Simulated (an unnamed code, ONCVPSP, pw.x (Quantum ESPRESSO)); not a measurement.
# silicon (Si): does the ONCV potential hold in the solid?

ONCVPSP 4.0.1.1 (patched build) input, shortened (lines: element, Z, core and valence counts, functional; n l f; lmax; l rc ep ncon nbas qcut; lloc lpopt rc5 dvloc0; l nproj debl; icmod fcfact rcfact), PBEsol, scalar-relativistic:

```
  Si 14.00    3    2  -116133      upf
    1    0    2.00
    2    0    2.00
    2    1    6.00
    3    0    2.00
    3    1    2.00
    2
    0    1.80    0.00    4    7    3.40
    1    1.75    0.00    4    7    4.90
    2    1.40    0.30    4    8    8.10
    4    5    1.15   -1.00
    0    2    0.40
    1    2    3.00
    2    3    1.60
    3    5.50    1.60
```

Atomic tests: cutoffs needed: 13 Ha and 33 Ha (the cutoffs (Ha) at which the residual kinetic energy of the hardest occupied pseudo-wave falls to 1 and 0.1 mHa per electron); ghost test: no bound ghost flagged; GHOST(+) flagged for s at 94.6 eV; largest excitation error: -174 meV (all-electron minus pseudo) for 3s1 3p0, out of 4 test configurations.

Crystal test: diamond Si in pw.x 7.5, no spin, 9³ k-points, Fermi–Dirac smearing 0.01 Ry, cutoffs 80/320 Ry. The reference is all-electron LAPW (unnamed code) with the same functional, mesh and smearing; V0 and B0 come from Birch–Murnaghan fits to the pressures at five volumes. Errors are pseudo minus all-electron; Δ is the rms difference of the E(V) curves that follow from these fits, minima aligned, over ±6 % about the mean V0. Mesh and smearing are coarse, so the numbers serve the comparison and aren't converged zero-temperature values; the lattice is a test structure that the element need not adopt.

```tsv
V (Å³/atom)	P all-electron (GPa)	P pseudo (GPa)
19.005	5.52	5.27
19.505	2.66	2.36
20.005	0.14	-0.20
20.505	-2.06	-2.43
21.005	-4.00	-4.39
```

All-electron: a0 = 5.432 Å (V0 = 20.04 Å³/atom), B0 = 93.4 GPa.

Pseudopotential: mean pressure error (GPa): -0.33; a0 (Å): 5.426; a0 error (%): -0.12; B0 error (%): +3.0; Δ (meV/atom): 1.5.

Question: At the middle volume, how do free energy and pressure move when the wave cutoff is lowered (ecutrho kept at four times it)?

Answer:

```tsv
cutoff (Ry)	shift of F (meV/atom)	shift of P (GPa)
36	+28.6	-0.00
48	+23.4	-0.07
64	+7.1	-0.20
```

The run at the middle volume (35 k-points, 7 iterations) took about 14 s on one core of a shared host (Intel(R) Xeon(R) 6975P-C, 192 threads, 1512 GiB, load 52).
